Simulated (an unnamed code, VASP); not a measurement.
# Ga12Sb5As7 (generalised stacking fault on (111) (shuffle set) of a GaAs-GaSb solid solution): VASP beside the unnamed code

Aim: how closely do two programs agree when they are given the same cell, functional and k mesh? The cell is taken from a series of runs on this material, whose earlier steps may have relaxed, scaled, displaced or heated it; both programs get it as it stands.

Method: plane waves, with VASP 6.6.1 beside it; PBE, in the unnamed code.

**1. Set-up**

The cell holds 48 atoms: 24 Ga, 10 Sb and 14 As. Cell: a = 8.267 Å, b = 7.159 Å, c = 20.435 Å, α = 90.0°, β = 82.3°, γ = 90.0°. As first built, before any earlier steps moved the atoms or strained the cell (in the runner's words): zinc-blende GaAs (a = 5.8453 A), cell with z along [111], 2 x 1 x 2 periods; the third cell vector is tilted by 0.667 of 1/2[1-10] and lengthened by 0 A, so the cell holds one fault (shuffle set); displaced by a Gaussian of 0.01 A; 10 of 24 As sites given to Sb at random (lattice constant by Vegard's rule between GaAs and GaSb). The structure's axis is c.

**2. VASP: single point, PBE**

A single point takes one fixed geometry, so differences don't come from the geometry; what else differs is listed under the comparison.

Lines of VASP's logs that name or quote its potential files are left out.

The input, INCAR:

```
SYSTEM = Ga12Sb5As7
PREC = Accurate
ENCUT = 500
EDIFF = 1E-06
NELM = 120
ISMEAR = 0
SIGMA = 0.05
LREAL = Auto
ALGO = Normal
GGA = PE
NBANDS = 256
LORBIT = 11
LWAVE = .FALSE.
LCHARG = .FALSE.
ISIF = 2
LASPH = .TRUE.
GGA_COMPAT = .FALSE.
EFERMI = MIDGAP
KPAR = 4
```

The input, POSCAR:

```
Ga12Sb5As7
1.0
    8.2665000000      0.0000000000      0.0000000000
    0.0000000000      7.1590000000      0.0000000000
    2.7554700000      0.0000000000     20.2487100000
Ga Sb As
24 10 14
Direct
    0.3746100000      0.5080800000      0.9453300000
    0.7632700000      0.8411200000      0.1103900000
    0.8524900000      0.5028100000      0.9384900000
    0.2909900000      0.8239600000      0.1099300000
    0.1165400000      0.0022500000      0.9379700000
    0.5165000000      0.3217800000      0.1088300000
    0.4483900000      0.6656000000      0.2713600000
    0.7049700000      0.1666600000      0.2629400000
    0.6075200000      0.5108300000      0.4333700000
    0.5243100000      0.8455100000      0.5999300000
    0.6130500000      0.9796800000      0.9438300000
    0.0438800000      0.3413100000      0.1085100000
    0.9560900000      0.6673600000      0.2637500000
    0.2029900000      0.1676800000      0.2707200000
    0.1268200000      0.4904000000      0.4384300000
    0.0429100000      0.8172400000      0.6049300000
    0.3555300000      0.9890900000      0.4381900000
    0.2724800000      0.3189900000      0.6048100000
    0.1937100000      0.6548600000      0.7661100000
    0.4568900000      0.1869900000      0.7667300000
    0.8838700000      0.0166900000      0.4338400000
    0.7954600000      0.3490400000      0.6072100000
    0.7106000000      0.6612100000      0.7729900000
    0.9555700000      0.1560500000      0.7640300000
    0.7910600000      0.4984800000      0.0668800000
    0.6300500000      0.1669300000      0.3918900000
    0.5454200000      0.4990100000      0.5616900000
    0.4685400000      0.8364800000      0.7284400000
    0.0480000000      0.9974000000      0.0664900000
    0.8897100000      0.6708200000      0.3930700000
    0.1319800000      0.6613700000      0.8952600000
    0.3885800000      0.1739500000      0.8965500000
    0.8074900000      0.0064500000      0.5621900000
    0.8749100000      0.1635100000      0.8931800000
    0.7140300000      0.8324600000      0.2308100000
    0.3019500000      0.5039600000      0.0667100000
    0.2204900000      0.8358400000      0.2307100000
    0.5399700000      0.9989200000      0.0656300000
    0.4651000000      0.3337300000      0.2301600000
    0.3771700000      0.6679400000      0.3942400000
    0.9724700000      0.3345500000      0.2291300000
    0.1432200000      0.1706600000      0.3934800000
    0.0572500000      0.4969900000      0.5613600000
    0.9687100000      0.8260700000      0.7268500000
    0.2914800000      0.9977100000      0.5607300000
    0.2157400000      0.3281600000      0.7261700000
    0.7270200000      0.3389200000      0.7286800000
    0.6300300000      0.6668900000      0.8965100000
```

The input, KPOINTS:

```
Automatic mesh
0
Gamma
2 2 1
0 0 0
```

Potentials, in the order of the species: Ga_d, Sb and As (PBE family, release 64).

Launch:

```bash
$ mpirun -np 8 vasp_std
```

Numbers of over 12 decimals in the logs are rounded to 6 here.

Output:

```text
[banner, memory and clock lines left out]
running    8 mpi-ranks, on    1 nodes
[...]
|                                                                             |
|           W    W    AA    RRRRR   N    N  II  N    N   GGGG   !!!           |
|           W    W   A  A   R    R  NN   N  II  NN   N  G    G  !!!           |
|           W    W  A    A  R    R  N N  N  II  N N  N  G       !!!           |
|           W WW W  AAAAAA  RRRRR   N  N N  II  N  N N  G  GGG   !            |
|           WW  WW  A    A  R   R   N   NN  II  N   NN  G    G                |
|           W    W  A    A  R    R  N    N  II  N    N   GGGG   !!!           |
|                                                                             |
|     For optimal performance we recommend to set                             |
|       NCORE = 2 up to number-of-cores-per-socket                            |
|     NCORE specifies how many cores store one orbital (NPAR=cpu/NCORE).      |
|     This setting can greatly improve the performance of VASP for DFT.       |
|     The default, NCORE=1 might be grossly inefficient on modern             |
|     multi-core architectures or massively parallel machines. Do your        |
|     Unfortunately you need to use the default for GW and RPA                |
|     calculations (for HF NCORE is supported but not extensively tested      |
|     yet).                                                                   |
|                                                                             |

 LDA part: xc-table for (Slater+PW92), standard interpolation
 POSCAR, INCAR and KPOINTS ok, starting setup
[...]
entering main loop
       N       E                     dE             d eps       ncg     rms          rms(c)
DAV:   1     0.508610993538E+04    0.50861E+04   -0.16685E+05  2056   0.224E+03
DAV:   2     0.108221623735E+04   -0.40039E+04   -0.38889E+04  2056   0.639E+02
DAV:   3    -0.488194950951E+02   -0.11310E+04   -0.10527E+04  2480   0.223E+02
DAV:   4    -0.177156611145E+03   -0.12834E+03   -0.12350E+03  2368   0.699E+01
[...]
DAV:  17    -0.186375017468E+03   -0.14197E-05   -0.17468E-05  1800   0.232E-02    0.183E-03
DAV:  18    -0.186375018965E+03   -0.14970E-05   -0.86451E-06  1944   0.108E-02    0.103E-03
DAV:  19    -0.186375019223E+03   -0.25766E-06   -0.63068E-07  1200   0.486E-03
   1 F= -.18637502E+03 E0= -.18637498E+03  d E =-.775884E-04
```

Parts of OUTCAR (step 2):

```text
  Total       27.0425386     23.1805446     22.9614556     -3.8480368     -0.3709075     14.5710996
  in kB       36.1565220     30.9929434     30.7000163     -5.1449173     -0.4959122     19.4819093
  external PRESSURE =      32.6164939 kB  Pullay stress =       0.0000000 kB

 POSITION                                       TOTAL-FORCE (eV/Angst)
 -----------------------------------------------------------------------------------
      5.70154      3.63734     19.14171        -0.007802     -0.000037      0.009246
      6.61375      6.02158      2.23526         0.013918      0.007472     -0.002617
      9.63309      3.59962     19.00321         0.008370     -0.008410      0.029569
      2.70838      5.89873      2.22594        -0.005608      0.001376      0.005614
      3.54793      0.01611     18.99268        -0.005178     -0.002442      0.020912
      4.56953      2.30362      2.20367         0.019660      0.008648     -0.000482
      4.45434      4.76503      5.49469         0.005747     -0.001554      0.003812
      6.55216      1.19312      5.32420         0.001818      0.003626      0.006511
      6.21620      3.65703      8.77518         0.000537     -0.003469     -0.000712
      5.98730      6.05301     12.14781         0.003489     -0.004906     -0.003315
      7.66847      7.01353     19.11134        -0.009187      0.008957     -0.002350
      0.66173      2.44344      2.19719         0.002686     -0.002891     -0.009789
      8.63027      4.77763      5.34060         0.004404     -0.002528      0.003612
      2.42398      1.20042      5.48173        -0.003671     -0.001331      0.005591
[...]
-----------------------------------------------------------------------------------
    total drift:                                0.013842     -0.030165     -0.010930

  FREE ENERGIE OF THE ION-ELECTRON SYSTEM (eV)
  ---------------------------------------------------
  free  energy   TOTEN  =      -186.3750192226 eV

  energy  without entropy=     -186.3749416342  energy(sigma->0) =     -186.37498043

[... 3 further parts left out ...]
[key lines of the parts left out:]
E-fermi :   4.5810
```

The run ends at a pressure of 3.26 GPa, with forces up to 0.039 eV/Å.

**3. The unnamed code: single point, PBE**

The unnamed code runs on its default PAW (the set named soft_2) files.

The same cell, functional, mesh and smearing now go to the unnamed code, which takes its cutoff from its data sets.

The input, input.yaml:

```yaml
crystal:
  lattice:
    - [8.2665, 0.0, 0.0]
    - [0.0, 7.159, 0.0]
    - [2.75547, 0.0, 20.24871]
  atoms:
    - { symbol: Ga, position: [0.37461, 0.50808, 0.94533] }
    - { symbol: Sb, position: [0.79106, 0.49848, 0.06688] }
    - { symbol: Ga, position: [0.76327, 0.84112, 0.11039] }
    - { symbol: As, position: [0.71403, 0.83246, 0.23081] }
    - { symbol: Ga, position: [0.85249, 0.50281, 0.93849] }
    - { symbol: As, position: [0.30195, 0.50396, 0.06671] }
    - { symbol: Ga, position: [0.29099, 0.82396, 0.10993] }
    - { symbol: As, position: [0.22049, 0.83584, 0.23071] }
    - { symbol: Ga, position: [0.11654, 0.00225, 0.93797] }
    - { symbol: As, position: [0.53997, 0.99892, 0.06563] }
    - { symbol: Ga, position: [0.5165, 0.32178, 0.10883] }
    - { symbol: As, position: [0.4651, 0.33373, 0.23016] }
    - { symbol: Ga, position: [0.44839, 0.6656, 0.27136] }
    - { symbol: As, position: [0.37717, 0.66794, 0.39424] }
    - { symbol: Ga, position: [0.70497, 0.16666, 0.26294] }
    - { symbol: Sb, position: [0.63005, 0.16693, 0.39189] }
    - { symbol: Ga, position: [0.60752, 0.51083, 0.43337] }
    - { symbol: Sb, position: [0.54542, 0.49901, 0.56169] }
    - { symbol: Ga, position: [0.52431, 0.84551, 0.59993] }
    - { symbol: Sb, position: [0.46854, 0.83648, 0.72844] }
    - { symbol: Ga, position: [0.61305, 0.97968, 0.94383] }
    - { symbol: Sb, position: [0.048, 0.9974, 0.06649] }
    - { symbol: Ga, position: [0.04388, 0.34131, 0.10851] }
    - { symbol: As, position: [0.97247, 0.33455, 0.22913] }
    - { symbol: Ga, position: [0.95609, 0.66736, 0.26375] }
    - { symbol: Sb, position: [0.88971, 0.67082, 0.39307] }
    - { symbol: Ga, position: [0.20299, 0.16768, 0.27072] }
    - { symbol: As, position: [0.14322, 0.17066, 0.39348] }
    - { symbol: Ga, position: [0.12682, 0.4904, 0.43843] }
    - { symbol: As, position: [0.05725, 0.49699, 0.56136] }
    - { symbol: Ga, position: [0.04291, 0.81724, 0.60493] }
    - { symbol: As, position: [0.96871, 0.82607, 0.72685] }
    - { symbol: Ga, position: [0.35553, 0.98909, 0.43819] }
    - { symbol: As, position: [0.29148, 0.99771, 0.56073] }
    - { symbol: Ga, position: [0.27248, 0.31899, 0.60481] }
    - { symbol: As, position: [0.21574, 0.32816, 0.72617] }
    - { symbol: Ga, position: [0.19371, 0.65486, 0.76611] }
    - { symbol: Sb, position: [0.13198, 0.66137, 0.89526] }
    - { symbol: Ga, position: [0.45689, 0.18699, 0.76673] }
    - { symbol: Sb, position: [0.38858, 0.17395, 0.89655] }
    - { symbol: Ga, position: [0.88387, 0.01669, 0.43384] }
    - { symbol: Sb, position: [0.80749, 0.00645, 0.56219] }
    - { symbol: Ga, position: [0.79546, 0.34904, 0.60721] }
    - { symbol: As, position: [0.72702, 0.33892, 0.72868] }
    - { symbol: Ga, position: [0.7106, 0.66121, 0.77299] }
    - { symbol: As, position: [0.63003, 0.66689, 0.89651] }
    - { symbol: Ga, position: [0.95557, 0.15605, 0.76403] }
    - { symbol: Sb, position: [0.87491, 0.16351, 0.89318] }
kpoints:
  mp_grid: { grid: [2, 2, 1] }
hamiltonian:
  xc: pbe
scf:
  occupations: { method: gaussian, width: 0.05 }
output:
  forces: true
  stress: true
  populations: true
  dos:
    method: { smearing: { sigma: 0.08 } }
    de: 0.1
    projected: { site_lists: { As: [As], Ga: [Ga], Sb: [Sb] } }
  eigenvalues: true
  write_density: true
  write_potential: true
  volumetric_format: npy
  elf: true
```

Launch:

```bash
$ dft run input.yaml --threads 4 --pin off --max-ram 8192MiB --backend cpu --events-out ev --progress --plain --runs-dir out
```

Output:

```text
Engine: dft, aarch64-unknown-linux-gnu
Pseudopotentials: kind: paw
Pseudopotential: Ga, paw, valence charge 13, recommended cutoff 420 eV (normal), Ga.paw
Pseudopotential: Sb, paw, valence charge 15, recommended cutoff 420 eV (normal), Sb.paw
Pseudopotential: As, paw, valence charge 15, recommended cutoff 420 eV (normal), As.paw
Functional definition: PBE
  parameter kappa = 0.804
  parameter beta = 0.066725
  exchange = pbe_x(kappa = kappa, mu = beta*pi^2/3)
  correlation = pbe_c(beta = beta)
Crystal: 48 atoms, lattice volume = 1198.316 Å³
Basis set: ecut = 420 eV, 23423 PW (Γ), exchange–correlation on 120×96×288 points (8 copies of the dense FFT grid, shifted against one another)
Bands: 404, of which v1, the nominal top of the filled ones, is band 336 counted from 1 (335 counted from 0)
Symmetry: 1 space group operations
Space group: P1 (ITA 1), of the structure as read, at distance tolerance 1.1e-4 Å
k-points: 4
Non-local potential: Ga, projectors of the file, l = 0: 2, l = 1: 2, l = 2: 3, l = 3: 1
Non-local potential: Sb, projectors of the file, l = 0: 2, l = 1: 2, l = 2: 2, l = 3: 2
Non-local potential: As, projectors of the file, l = 0: 2, l = 1: 2, l = 2: 3, l = 3: 1
PAW form: soft (Blöchl's): semilocal exchange-correlation on the pseudo side does not see the compensation charge
PAW one-centre angular grid: Ga, 590 points (default); XC on 64 Gauss nodes
PAW one-centre angular grid: Sb, 590 points (default); XC on 64 Gauss nodes
PAW one-centre angular grid: As, 590 points (default); XC on 64 Gauss nodes
Initial density: superposition of atomic densities (neutral atoms: chi_scale 0, normalization atom), corrected by the library's trained network
Initial wavefunctions: pseudopotential atomic-orbital guess
Functional: x = pbe(κ = 0.804, μ = 0.219515), c = pbe(β = 0.066725)
SCF iter   1: F=—  HF=-223633.277786 eV  |F-HF|=—  |Δ(HF+E_count)|=         —  Δρ=1.76e-3  dr2=5.96e-2  ethr=1.77e-3  ⟨swp⟩=6.0  Hψ=5868  notcnv=0  defer=30
preconditioner: auto → Resta (q_TF=auto, 2.478 Å⁻¹)  ε∞=3.5  [insulator: Δε(μ)=0.244 eV  Ē_g=14.126 eV  σ=0.050 eV  W_gap=1.00  n_scr=310 (ndim 8)  ℏωp=22.3 eV  f_vac=0.082  D(μ)=0.03/eV (n_scr^D=0)  ε∞_Penn≈3.5]
SCF iter   2: F=—  HF=-223633.235802 eV  |F-HF|=—  |Δ(HF+E_count)|=   4.20e-2  Δρ=1.02e-3  dr2=1.67e-2  ethr=8.87e-6  ⟨swp⟩=2.0  Hψ=2925  notcnv=0  defer=110
SCF iter   3: F=—  HF=-223633.233942 eV  |F-HF|=—  |Δ(HF+E_count)|=   1.86e-3  Δρ=4.74e-4  dr2=7.41e-3  ethr=2.48e-6  ⟨swp⟩=2.0  Hψ=2232  notcnv=0  defer=110
SCF iter   4: F=—  HF=-223633.234182 eV  |F-HF|=—  |Δ(HF+E_count)|=   2.40e-4  Δρ=2.18e-4  dr2=3.81e-3  ethr=1.10e-6  ⟨swp⟩=2.0  Hψ=1697  notcnv=0  defer=110
SCF iter   5: F=—  HF=-223633.233906 eV  |F-HF|=—  |Δ(HF+E_count)|=   2.76e-4  Δρ=1.11e-4  dr2=3.80e-4  ethr=5.67e-7  ⟨swp⟩=2.0  Hψ=1549  notcnv=0  defer=110
SCF iter   6: F=—  HF=-223633.234015 eV  |F-HF|=—  |Δ(HF+E_count)|=   1.09e-4  Δρ=4.79e-5  dr2=9.14e-5  ethr=5.66e-8  ⟨swp⟩=2.0  Hψ=2432  notcnv=0  defer=110
SCF iter   7: F=—  HF=-223633.234263 eV  |F-HF|=—  |Δ(HF+E_count)|=   2.48e-4  Δρ=2.43e-5  dr2=7.43e-5  ethr=1.36e-8  ⟨swp⟩=2.0  Hψ=1940  notcnv=0  defer=177
SCF iter   8: F=—  HF=-223633.234265 eV  |F-HF|=—  |Δ(HF+E_count)|=   1.81e-6  Δρ=1.44e-5  dr2=2.69e-6  ethr=1.11e-8  ⟨swp⟩=2.0  Hψ=1556  notcnv=0  defer=177
SCF iter   9: F=—  HF=-223633.234269 eV  |F-HF|=—  |Δ(HF+E_count)|=   4.01e-6  Δρ=4.30e-6  dr2=2.60e-7  ethr=4.00e-10  ⟨swp⟩=2.0  Hψ=2432  notcnv=0  defer=177
SCF iter  10: F=-223633.234269 eV  HF=-223633.234269 eV  |F-HF|=2.40e-8  |Δ(HF+E_count)|=   3.92e-7  Δρ=1.50e-6  dr2=3.44e-8  ethr=1.49e-11  ⟨swp⟩=14.0  Hψ=12822  notcnv=0
SCF 1 converged in 10 iterations: F = -223633.234269 eV  dr2 = 3.44e-8
  greatest PAW one-centre occupation: 0.999 electrons in one spin orbital (limit 2), on the As atom at site 43 (counted from 0), in its partial waves of l = 2
SCF converged after 10 iterations
Free energy (F): -223633.234269 eV
Harris-Foulkes:  -223633.234269 eV  (|F-HF|=2.40e-8)
Internal energy: -223633.234192 eV  (E = F + TS)
E sigma→0 (E₀):  -223633.234231 eV
Entropy (-TS):   -0.000077 eV (-0.002 meV/atom)
Fermi energy:    8.180427 eV
--- Per-component energies (eV) ---
  E_band       = -6958.081384
  E_kinetic    = 6305.333500
  E_local      = -94475.444087  (includes V_loc(G=0)·N_el)
  E_nonlocal   = 4430.826903
  E_hartree    = 45913.920778
  E_xc         = -4153.241983
  E_vxc        = -3466.327797  (∫ρ·V_xc dr)
  E_paw        = -119186.252160  (= ΣΔE_a)
  E_vpaw       = -11580.304849  (= ΣTr[D̂ρ^β])
  E_aug_tail   = -0.002669  (compensation charges beyond the density's cutoff)
  E_ewald      = -62468.374473
  E_smearing   = -0.000077  (= −TS)
  E_closure    = 0.000000  (closes the sum)
  Σ components = -223633.234269   (vs F -223633.234269, Δ=0.00e0)
--- Forces (eV/Å), atoms counted from 1 ---
[...]
k-point 3: bands = [... 332 lower, 6.9392, 6.9930, 7.5700, 7.6901, 9.3737, 9.5263, 9.5924, 9.7081, ... 64 higher]
--- Löwdin populations: 48 sites ---
  site symbol       q [e]
     0     Ga     13.1257
     1     Sb     14.6703
     2     Ga     13.1244
     3     As     15.0075
     4     Ga     13.2260
     5     As     14.9995
     6     Ga     13.0348
     7     As     15.0113
     8     Ga     13.3220
     9     As     15.0010
    10     Ga     13.0328
    11     As     15.0129
    12     Ga     12.9444
    13     As     15.0058
    14     Ga     13.0341
    15     Sb     14.6736
    16     Ga     13.2241
    17     Sb     14.6666
    18     Ga     13.2222
    19     Sb     14.6696
    20     Ga     13.1229
    21     Sb     14.6673
    22     Ga     13.1223
    23     As     15.0057
[...]
40     Ga     13.2218
    41     Sb     14.6646
    42     Ga     13.1257
    43     As     14.9992
    44     Ga     13.0281
    45     As     14.9982
    46     Ga     13.0316
    47     Sb     14.6599
  spilling = 0.001484 (of n_electrons = 672.000000)
```

The job ended after 93 s (4 threads of Arm Neoverse V2, shared host; peak memory 5.2 GiB).

**4. Side by side**

Known differences besides the potentials themselves: the data sets hold 672 valence electrons in the unnamed code (on its default PAW (the set named soft_2) files) and 432 in VASP; the cutoff is 420 eV in the unnamed code and 500 eV in VASP (PREC = Accurate, projectors in real space). Total energies have different zeros and are not compared.

The two programs side by side:

```csv
quantity,unnamed code,VASP,difference
pressure (GPa),3.13,3.26,-0.13
gap on the k mesh (eV),0.229,0.229,0.000
```

The largest component of a force difference here is 10 meV/Å. A gap on the mesh is an upper bound, since the band edges may lie between its points.

**5. What came out**

```
difference in gap on the k mesh (single point, PBE) : 1.0e-4 eV
```

In words: The difference in gap on the k mesh is 1.0e-4 eV (single point, PBE), within the 0.08 eV picked in this series as the mark of a large difference. The data sets hold unlike numbers of valence electrons (672 in the unnamed code and 432 in VASP), so part of the differences may come from the potentials. Such differences can come from data sets, numerical settings and the points named under the comparisons, not from the functional's error against experiment.

[Lines on the potential files, build, host, timing and source positions are cut from VASP's logs without a mark.]

[Logs are printed without paths, hosts, clocks, repeated set-up lines and the standing remarks that a program may print on its own settings, such as how far it seeks lower states.]

[Hosts, paths, dates, database ids (printed as entryN), source tags and the programs' standing remarks are cut or masked in the printed files.]

[VASP runs that did not converge can be left out without a line of their own.]
